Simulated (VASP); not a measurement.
# InP in VASP: one cell, several levels of theory, part 2 of 2

VASP 6.6.1, plane waves, PAW.

### Step 3. Single point with r2SCAN

The input, INCAR:

```
ENCUT = 520.000000
SIGMA = 0.010000
EDIFF = 1.00e-07
ALGO = Normal
METAGGA = R2SCAN
PREC = Accurate
IBRION = -1
ISIF = 2
ISMEAR = 0
NBANDS = 16
NELM = 120
NSW = 0
LASPH = .TRUE.
LCHARG = .FALSE.
LWAVE = .FALSE.
LREAL = .FALSE.
```

The input, KPOINTS:

```
KPOINTS created by Atomic Simulation Environment
0
Gamma
8 8 8
0 0 0
```

The input, KPOINTS_OPT:

```
special points
6
Reciprocal
0.0000000000 0.0000000000 0.0000000000 1
-0.5000000000 -0.5000000000 0.0000000000 1
-0.3750000000 -0.3750000000 0.2500000000 1
-0.3750000000 0.0000000000 0.3750000000 1
0.0000000000 0.0000000000 0.5000000000 1
-0.5000000000 -0.2500000000 0.2500000000 1
```

The input, POSCAR:

```
In P
 1.0000000000000000
     0.0056121965250001    2.9537876370250000    2.9537876370250475
     2.9537876370250000    0.0056121965250001    2.9537876370250475
     2.9593998336000000    2.9593998336000000    0.0000000000500952
 In  P
   1   1
Cartesian
 -0.0000000000000171 -0.0000000000000171  0.0020149493385045
  1.4796999167875169  1.4796999167875169  1.4748788691865429
```

Started as:

```console
mpirun -np 1 vasp_std
```

Standard output, without the iteration lines:

```text
POSCAR found type information on POSCAR InP
 POSCAR found :  2 types and       2 ions
 -----------------------------------------------------------------------------
|                                                                             |
|                                                                             |
|     You enforced a specific xc type in the INCAR file but a different       |
|     I HOPE YOU KNOW WHAT YOU ARE DOING!                                     |
|                                                                             |
 -----------------------------------------------------------------------------

 LDA part: xc-table for (None), standard interpolation
 POSCAR, INCAR and KPOINTS ok, starting setup
 FFT: planning ... GRIDC
 FFT: planning ... GRID_SOFT
 FFT: planning ... GRID
 WAVECAR not read
 entering main loop
 Start KPOINTS_OPT (optional k-point list driver)
k-point batch [1-6\6]
```

OSZICAR:

```text
N       E                     dE             d eps       ncg     rms          rms(c)
DAV:   1     0.884806238539E+02    0.88481E+02   -0.85909E+03  3056   0.127E+03
DAV:   2    -0.281116166566E+02   -0.11659E+03   -0.11163E+03  3432   0.309E+02
DAV:   3    -0.356837817727E+02   -0.75722E+01   -0.75357E+01  4008   0.773E+01
DAV:   4    -0.358941974657E+02   -0.21042E+00   -0.21036E+00  4024   0.136E+01
DAV:   5    -0.359047085925E+02   -0.10511E-01   -0.10511E-01  4544   0.253E+00    0.725E+00
DAV:   6    -0.323022745223E+02    0.36024E+01   -0.16436E+00  3904   0.281E+01    0.385E+00
DAV:   7    -0.322865331792E+02    0.15741E-01   -0.26500E-01  3936   0.389E+00    0.243E+00
DAV:   8    -0.322956687140E+02   -0.91355E-02   -0.16706E-02  4152   0.118E+00    0.107E+00
DAV:   9    -0.322971935470E+02   -0.15248E-02   -0.22603E-03  3744   0.382E-01    0.129E-01
DAV:  10    -0.322972133680E+02   -0.19821E-04   -0.33260E-04  4112   0.194E-01    0.147E-01
DAV:  11    -0.322972504907E+02   -0.37123E-04   -0.46399E-05  3744   0.759E-02    0.395E-02
DAV:  12    -0.322972426481E+02    0.78425E-05   -0.28405E-05  4104   0.666E-02    0.392E-02
DAV:  13    -0.322972422704E+02    0.37777E-06   -0.29638E-06  3840   0.112E-02    0.222E-02
DAV:  14    -0.322972423869E+02   -0.11653E-06   -0.84681E-08  2808   0.323E-03    0.167E-02
DAV:  15    -0.322972427043E+02   -0.31736E-06   -0.50377E-07  4000   0.136E-02    0.857E-03
DAV:  16    -0.322972425910E+02    0.11327E-06   -0.38527E-08  2184   0.287E-03    0.538E-03
DAV:  17    -0.322972426003E+02   -0.93087E-08   -0.63111E-09  1952   0.828E-04
   1 F= -.32297243E+02 E0= -.32297243E+02  d E =-.835069E-33
       N       E                     dE             ncg
DAV:   1     0.258291484721E+04   -0.28721E+04      192
DAV:   2     0.188332392549E+04   -0.69959E+03      216
DAV:   3     0.183714168820E+04   -0.46182E+02      248
DAV:   4     0.183587770672E+04   -0.12640E+01      256
DAV:   5     0.183581737631E+04   -0.60330E-01      288
DAV:   6     0.183581471844E+04   -0.26579E-02      264
DAV:   7     0.183581466544E+04   -0.52997E-04      304
DAV:   8     0.183581466525E+04   -0.19601E-06      240
DAV:   9     0.183581466524E+04   -0.64483E-08      224
```

From OUTCAR:

```text
k-points           NKPTS =     95   k-points in BZ     NKDIM =     95   number of bands    NBANDS=     16

   NELECT =      18.0000    total number of electrons

   dimension x,y,z NGX =    32 NGY =   32 NGZ =   32
   dimension x,y,z NGXF=    64 NGYF=   64 NGZF=   64

  energy-cutoff  :      520.00
  volume of cell :       51.54
      direct lattice vectors                 reciprocal lattice vectors
     0.005612197  2.953787637  2.953787637    -0.169596420  0.169596420  0.169274187
     2.953787637  0.005612197  2.953787637     0.169596420 -0.169596420  0.169274187
     2.959399834  2.959399834  0.000000000     0.168953176  0.168953176 -0.169274187

 k-points in reciprocal lattice and weights: KPOINTS created by Atomic Simulation Env
   0.00000000  0.00000000  0.00000000       0.002
   0.12500000  0.00000000 -0.00000000       0.008
   0.25000000  0.00000000 -0.00000000       0.008
   0.37500000  0.00000000 -0.00000000       0.008
   0.50000000  0.00000000 -0.00000000       0.004
   0.12500000  0.12500000 -0.00000000       0.004
   0.25000000  0.12500000 -0.00000000       0.008
   0.37500000  0.12500000  0.00000000       0.008
[... 87 more k-points ...]

 E-fermi :   4.8476

 k-point     1 :       0.0000    0.0000    0.0000
  band No.  band energies     occupation
      1      -9.8576      2.00000
      2      -9.8575      2.00000
      3      -9.8573      2.00000
      4      -9.6909      2.00000
      5      -9.6909      2.00000
      6      -7.0811      2.00000
      7       4.7409      2.00000
      8       4.7539      2.00000
      9       4.7672      2.00000
     10       5.7837      0.00000
     11       9.1739      0.00000
     12       9.1944      0.00000
     13       9.2144      0.00000
     14      13.7544      0.00000
     15      14.6382      0.00000
     16      14.6384      0.00000

 k-point     2 :       0.1250    0.0000   -0.0000
  band No.  band energies     occupation
      1      -9.8774      2.00000
      2      -9.8500      2.00000
      3      -9.8497      2.00000
      4      -9.6907      2.00000
      5      -9.6907      2.00000
      6      -6.8991      2.00000
      7       3.2679      2.00000
      8       4.5566      2.00000
      9       4.5735      2.00000
     10       6.6882      0.00000
     11       9.3485      0.00000
     12       9.4564      0.00000
     13       9.4808      0.00000
     14      13.9874      0.00000
     15      13.9977      0.00000
     16      14.5547      0.00000

 k-point     3 :       0.2500    0.0000   -0.0000
  band No.  band energies     occupation
      1      -9.9225      2.00000
      2      -9.8337      2.00000
      3      -9.8335      2.00000
      4      -9.6884      2.00000
      5      -9.6882      2.00000
      6      -6.3931      2.00000
      7       1.3263      2.00000
      8       4.1850      2.00000
      9       4.2005      2.00000
     10       6.8458      0.00000
     11       9.8890      0.00000
     12       9.9028      0.00000
     13      10.4456      0.00000
     14      13.7593      0.00000
     15      13.7869      0.00000
     16      14.3316      0.00000

 k-point     4 :       0.3750    0.0000   -0.0000
  band No.  band energies     occupation
      1      -9.9644      2.00000
      2      -9.8207      2.00000
      3      -9.8205      2.00000
      4      -9.6825      2.00000
      5      -9.6820      2.00000
      6      -5.7238      2.00000
      7      -0.2900      2.00000
      8       3.8796      2.00000
      9       3.8939      2.00000
     10       6.6338      0.00000
     11       9.9513      0.00000
     12       9.9573      0.00000
     13      11.8143      0.00000
     14      14.1446      0.00000
     15      14.7320      0.00000
     16      14.7741      0.00000

 k-point     5 :       0.5000    0.0000   -0.0000
  band No.  band energies     occupation
      1      -9.9810      2.00000
      2      -9.8165      2.00000
      3      -9.8163      2.00000
      4      -9.6788      2.00000
      5      -9.6782      2.00000
      6      -5.3486      2.00000
      7      -0.9927      2.00000
      8       3.7664      2.00000
      9       3.7802      2.00000
     10       6.5386      0.00000
     11       9.8991      0.00000
     12       9.9034      0.00000
     13      12.2476      0.00000
     14      14.7309      0.00000
     15      15.9112      0.00000
     16      15.9585      0.00000

 k-point     6 :       0.1250    0.1250   -0.0000
  band No.  band energies     occupation
      1      -9.8913      2.00000
      2      -9.8430      2.00000
      3      -9.8425      2.00000
      4      -9.6966      2.00000
      5      -9.6857      2.00000
      6      -6.8398      2.00000
      7       3.2603      2.00000
      8       4.2289      2.00000
      9       4.2600      2.00000
     10       7.2076      0.00000
     11       8.5434      0.00000
     12       9.9194      0.00000
     13       9.9512      0.00000
     14      12.9728      0.00000
     15      14.7906      0.00000
     16      14.9700      0.00000

 k-point     7 :       0.2500    0.1250   -0.0000
  band No.  band energies     occupation
      1      -9.9278      2.00000
      2      -9.8292      2.00000
      3      -9.8254      2.00000
      4      -9.7005      2.00000
      5      -9.6809      2.00000
      6      -6.4422      2.00000
      7       1.8034      2.00000
      8       3.8067      2.00000
      9       3.8591      2.00000
     10       7.6451      0.00000
     11       8.6747      0.00000
     12      10.4908      0.00000
     13      10.5415      0.00000
     14      12.7095      0.00000
     15      14.6736      0.00000
     16      15.6378      0.00000

 k-point     8 :       0.3750    0.1250    0.0000
  band No.  band energies     occupation
      1      -9.9649      2.00000
      2      -9.8179      2.00000
      3      -9.8110      2.00000
      4      -9.6973      2.00000
      5      -9.6764      2.00000
      6      -5.8128      2.00000
      7       0.1902      2.00000
      8       3.3602      2.00000
      9       3.5341      2.00000
     10       7.4827      0.00000
     11       9.3863      0.00000
     12      10.6713      0.00000
     13      10.9640      0.00000
     14      13.8308      0.00000
     15      15.2432      0.00000
     16      15.3103      0.00000

[... the tables of k-points 9 to 95 left out ...]

  Total       -0.0450703     -0.0450703     -0.0451899     -0.0541507     -0.0000000     -0.0000000
  in kB       -1.4009901     -1.4009901     -1.4047085     -1.6832490     -0.0000000     -0.0000000
  external PRESSURE =      -1.4022296 kB  Pullay stress =       0.0000000 kB

 POSITION                                       TOTAL-FORCE (eV/Angst)
 -----------------------------------------------------------------------------------
      2.95940      2.95940      0.00201         0.000000      0.000000     -0.002884
      1.47970      1.47970      1.47488        -0.000000     -0.000000      0.002884
 -----------------------------------------------------------------------------------
    total drift:                               -0.000002     -0.000002     -0.000119

  FREE ENERGIE OF THE ION-ELECTRON SYSTEM (eV)
  ---------------------------------------------------
  free  energy   TOTEN  =       -32.2972426003 eV

  energy  without entropy=      -32.2972426003  energy(sigma->0) =      -32.29724260
```

Hardware: 1 MPI rank of Intel Xeon 6975P-C, shared host.

The levels at the points of KPOINTS_OPT are read from vasprun.xml.

Band energies at the special points (eV, zero at the top of v, the last band that the electrons fill by count):

```
point    v−1      v     c   c+1
    Γ  -0.01   0.00  1.02  4.41
    X  -2.36  -2.32  2.03  2.54
    U  -3.32  -1.94  2.67  4.66
    K  -3.31  -1.96  2.64  4.69
    L  -0.99  -0.97  1.81  5.15
    W  -2.97  -2.91  4.56  4.69
```

r2SCAN gives a direct gap of 1.02 eV at Γ. Pressure: -0.14 GPa; the forces vanish within 0.01 eV/Å.

### Step 4. Results

What follows sums up all 2 parts.

| level | gap (eV) | pressure (GPa) | unnamed code: gap (eV) | unnamed code: pressure (GPa) |
| --- | --- | --- | --- | --- |
| PBE | 0.57 | 1.60 | 0.57 | 1.65 |
| r2SCAN | 1.02 | -0.14 | 1.01 | -0.03 |

**Reading.** The gap spans 0.57 eV (PBE) to 1.02 eV (r2SCAN). Spin-orbit coupling is left out, though the cell holds In (Z = 49); in an element this heavy it can shift bands and gaps by tenths of an eV. The pressure is highest with PBE (1.6 GPa) and lowest with r2SCAN (-0.1 GPa), which orders the cells that they would relax to. The two programs agree on the gap within 0.01 eV, far less than the spread between functionals. Each program uses its own PAW datasets and cutoff.

Wall-clock times with 2 atoms in the input: PBE single point, 26 s; r2SCAN single point, 1.7 min. They ran on one MPI rank of Intel Xeon 6975P-C. Each time covers all that its run computed. The machines were shared with other jobs.
